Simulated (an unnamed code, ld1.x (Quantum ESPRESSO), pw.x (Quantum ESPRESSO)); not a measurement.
Ru (Z = 44): does the ultrasoft potential hold in the solid?

- Element: ruthenium (Ru)
- Generator: ld1.x (Quantum ESPRESSO) 7.5
- Type: ultrasoft
- Functional: PBEsol
- Relativity: scalar-relativistic
- Frozen core: [Ar] 3d10
- Valence charge: 16
- Reference configuration: 4s2 4p6 4d7 5s1 5p0
- Partial waves: 4s (bound): rcut 1.40, rcutus 1.50 bohr; 5s (bound): rcut 1.40, rcutus 1.50 bohr; 4p (bound): rcut 1.65, rcutus 2.10 bohr; 5p (bound, empty): rcut 1.65, rcutus 2.10 bohr; 4d (bound): rcut 1.70, rcutus 2.15 bohr; 4d channel at 2.55 Ry: rcut 1.70, rcutus 2.15 bohr
- Local potential: all-electron potential smoothed inside 1.75 bohr (lloc = -2)
- Core correction: a·sin(br)/r model core inside 1.45 bohr
- Augmentation charge: PSQ, inside the norm-conserving radii

Crystal test: fcc Ru in pw.x 7.5, no spin, 15³ k-points, Fermi–Dirac smearing 0.01 Ry, cutoffs 55/440 Ry. The reference is all-electron LAPW (unnamed code) with the same functional, mesh and smearing; V0 and B0 come from Birch–Murnaghan fits to the pressures at five volumes. Errors are pseudo minus all-electron; Δ is the rms difference of the E(V) curves that follow from these fits, minima aligned, over ±6 % about the mean V0. Mesh and smearing are coarse, so the numbers serve the comparison and aren't converged zero-temperature values; the lattice is a test structure that the element need not adopt.

| V (Å³/atom) | P all-electron (GPa) | P pseudo (GPa) |
| --- | --- | --- |
| 12.682 | 21.13 | 29.34 |
| 13.016 | 10.45 | 17.84 |
| 13.350 | 1.19 | 7.65 |
| 13.684 | -6.81 | -1.14 |
| 14.018 | -13.74 | -8.66 |

All-electron: a0 = 3.770 Å (V0 = 13.40 Å³/atom), B0 = 338.1 GPa.

Pseudopotential: mean pressure error (GPa): +6.56; a0 (Å): 3.793; a0 error (%): +0.60; B0 error (%): +0.4; Δ (meV/atom): 18.1. This is a poor potential for the solid. Atomic configuration tests: 2 of 7 tests not solved or not reliable.

Problem. At the middle volume, how do free energy and pressure move when the wave cutoff is lowered (ecutrho held at 440 Ry)?

Solution.

```
cutoff (Ry)  shift of F (meV/atom)  shift of P (GPa)
         25                 +610.8            -20.59
         33                  +84.1             -2.08
         44                  +23.3             -1.06
```

The run at the middle volume (120 k-points, 12 iterations) took about 24 s on one core of a shared host (Neoverse-V1, 32 threads, 247 GiB, load 20).
